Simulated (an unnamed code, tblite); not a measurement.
NiSeS: GFN1-xTB, run from Python

These are simulated results from tblite 0.8.0, not measurements. The cell was built from a prototype and was relaxed with r2SCAN in plane waves (unnamed code). It may be hypothetical. It is a single sheet, repeated along a and b, with vacuum along c. All runs are without spin polarisation, and a magnetic state may lie lower.

In-plane lattice: a = 3.403 Å, b = 3.403 Å, γ = 120.0°; thickness between the outer nuclei 2.43 Å. Ni is surrounded by 3 S at 2.27 Å and 3 Se at 2.35 Å; S is surrounded by 3 Ni at 2.27 Å; Se is surrounded by 3 Ni at 2.35 Å.

tblite solves periodic systems at the zone centre alone, so the script builds a cluster of 3×3×1 conventional cells (27 atoms), which folds in a coarse mesh of k points.

run.py reads:

```python
import json
from ase import Atoms
from ase.build import make_supercell
from ase.units import Bohr, GPa, Hartree
from tblite.interface import Calculator

atoms = Atoms(['Ni', 'S', 'Se'],
              cell=[[3.402824, -0.0, -0.0], [-1.701412, 2.946932, 0.0], [-0.0, 0.0, 29.494929]],
              scaled_positions=[[-0.0, 0.0, 0.306786], [0.333333, 0.666667, 0.345589], [0.666667, 0.333333, 0.263037]],
              pbc=True)
cluster = make_supercell(atoms, [[3, 0, 0], [0, 3, 0], [0, 0, 1]])
calc = Calculator('GFN1-xTB', cluster.numbers, cluster.positions / Bohr, lattice=cluster.cell[:] / Bohr, periodic=cluster.pbc)
calc.set('temperature', 0.02 / Hartree)
calc.set('max-iter', 150)
res = calc.singlepoint()
levels = res.get('orbital-energies') * Hartree
nv = round(res.get('orbital-occupations').sum() / 2)
cells = len(cluster) // len(atoms)
out = {'energy_per_cell': res.get('energy') * Hartree / cells, 'homo': levels[nv - 1], 'lumo': levels[nv],
       'stress': (-res.get('virial') * Hartree / cluster.get_volume() / GPa).tolist(), 'charges': res.get('charges')[:len(atoms)].tolist(), 'electrons': 2 * nv / cells}
json.dump(out, open('results.json', 'w'))
for key, value in out.items():
    print(key, value)
```

Command: `python run.py`.

Output:

```
------------------------------------------------------------
  cycle        total energy    energy error   density error
------------------------------------------------------------
      1     -97.16022313786  -9.7061624E+01   7.3366328E-01
      2     -51.45213205652   4.5708091E+01   1.3056680E+00
      3     -99.33903128911  -4.7886899E+01   4.3623190E-01
      4     -96.69268083092   2.6463505E+00   4.6499713E-01
      5     -100.7114591608  -4.0187783E+00   2.2939344E-01
      6     -100.7432927521  -3.1833591E-02   2.3517099E-01
      7     -101.1621894814  -4.1889673E-01   6.6353341E-02
      8     -101.2165035145  -5.4314033E-02   2.6820518E-02
      9     -101.2157206065   7.8290795E-04   2.8536152E-02
     10     -101.2250195797  -9.2989733E-03   1.0235552E-02
     11     -101.2259797052  -9.6012548E-04   4.9270483E-03
     12     -101.2263244155  -3.4471028E-04   8.6179143E-04
     13     -101.2263307601  -6.3445804E-06   5.8217314E-04
     14     -101.2263333446  -2.5845464E-06   4.1519945E-04
     15     -101.2263349780  -1.6333656E-06   2.5706869E-04
     16     -101.2263359932  -1.0152183E-06   5.8948593E-06
     17     -101.2263359927   5.0295057E-10   8.1627488E-06
------------------------------------------------------------

energy_per_cell -306.0565449477838
homo -10.18448689548192
lumo -9.725825236587808
stress [[0.24470993454930778, -7.877653246367287e-06, 1.1259932886230623e-05], [-7.877653246404377e-06, 0.2447009419688333, -6.44457894627443e-06], [1.1259932886263362e-05, -6.444578946254998e-06, -0.2548083408707476]]
charges [0.0037028130195240205, -0.06178927491508488, 0.05808754247963037]
electrons 22.0
```

The cycle table is in hartree for the whole cluster, and the lines after it are in eV (the energy for one cell). The printed stress is in GPa and positive in compression, and the pressure is its mean diagonal, here averaged over the vacuum too.

GFN1-xTB gives a gap of 0.46 eV. On the same cell, plane-wave PBE (unnamed code, 12×12×1 k points and the special points) gives a gap of 0.26 eV and r2SCAN a gap of 0.39 eV; on shared hosts these took about 18 and 53 core-seconds on the 3-atom cell. Semilocal gaps usually lie below measured ones. xTB was fitted to molecules, so gaps, charges and pressures of solids can be far off, and the gap also depends on the size of the cluster.

xTB was fitted mostly to molecules, and a small cluster samples few k points, so gaps, pressures and kinks along a curve can be far from a solid's.

The runs are scalar-relativistic, without spin-orbit coupling.
